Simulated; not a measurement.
Relaxed sheet of SnO2 (a trial structure of the 1T type):

```
Sn O
1.0
     3.21543    0.00000    0.00000
    -1.60772    2.78465    0.00000
     0.00000    0.00000   32.00000
Sn O
1 2
Direct
  0.00000 0.00000 0.50000
  0.33333 0.66667 0.53174
  0.66667 0.33333 0.46826
```

Computed with DFT PBE+D3(BJ), scalar-relativistic, plane waves, PAW. Plane waves to 420 eV, a k mesh through Γ of 12×12×1 on the computed 3-atom cell and Gaussian smearing (0.02 eV); no spin polarisation. No periodic images along c.

Atoms relax at each strain; stress is positive in compression. Unstrained: gap 2.68 eV, thickness 2.032 Å.

Under strain along x (y held):

```json
{"strain (%)": "-2", "ΔE (meV/cell)": "15.1", "σxx (N/m)": "2.75", "σyy (N/m)": "0.75", "gap": "2.85 eV", "thickness (Å)": "2.061"}
{"strain (%)": "+2", "ΔE (meV/cell)": "?", "σxx (N/m)": "?", "σyy (N/m)": "?", "gap": "?", "thickness (Å)": "?"}
{"strain (%)": "+5", "ΔE (meV/cell)": "80.5", "σxx (N/m)": "-5.42", "σyy (N/m)": "-1.66", "gap": "2.22 eV", "thickness (Å)": "1.963"}
```

**Question.** Fill in the missing row.

**Answer.** ΔE (meV/cell): 13.9, σxx (N/m): -2.41, σyy (N/m): -0.70, gap: 2.49 eV, thickness (Å): 2.003.

Wall times with 3 atoms in the input, where recorded: PBE+D3(BJ) cell relaxation, 19 s on one thread of Arm Neoverse V1; PBE+D3(BJ) relaxation (3 runs), 2.2 to 3 min each on one thread of Intel Xeon at 2.5 GHz (Skylake/Cascade Lake). The times give a sense of scale, and aren't a controlled comparison. The hosts were shared, and the program was a development build.
